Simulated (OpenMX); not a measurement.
Crystal: TePd.

```xyz
2
Lattice="4.0348 0.0000 0.0000 -2.0174 3.4942 0.0000 0.0000 0.0000 3.9377" Properties=species:S:1:pos:R:3 pbc="T T T"
Pd    0.0000    0.0000    0.0000
Te    2.0174    1.1647    1.9689
```

Measurements of this composition are mostly on another form, of space group No. 194.

Base run:

```yaml
Program: OpenMX 3.8.5
Functional: PBE
Potentials_or_basis: OpenMX 2013 PBE set, Pd7.0-s3p2d2, Te7.0-s3p2d2f1, grid cutoff 500 Ry
k_mesh: 7 × 7 × 5
Occupations: fermi-dirac, width 0.05 eV
Spin: no spin polarisation
```

Its results: band gap on the k mesh none (metal or under the smearing width); pressure -10.0 GPa; largest force 0.005 eV/Å.

Q: The run is repeated on the same cell with these changes: dispersion from none to D4. What comes out?

A: Band gap on the k mesh none (metal or under the smearing width); pressure -12.6 GPa; largest force 0.005 eV/Å.

Dispersion adds attraction, which lowers the pressure at fixed volume and, as a term added to the energy, leaves the levels alone.

Caveats: the basis of atomic orbitals isn't converged, which shifts pressures, moduli and gaps; pairwise dispersion overbinds metals, which lowers pressure and volume (some runs).

Not every run made on this cell is shown here.

Wall-clock times with 2 atoms in the input: PBE+D4 single point, 71 s; PBE single point, 73 s. They ran on one thread of Arm Neoverse V2. Each time covers all that its run computed. The hosts were shared, so the times are rough.
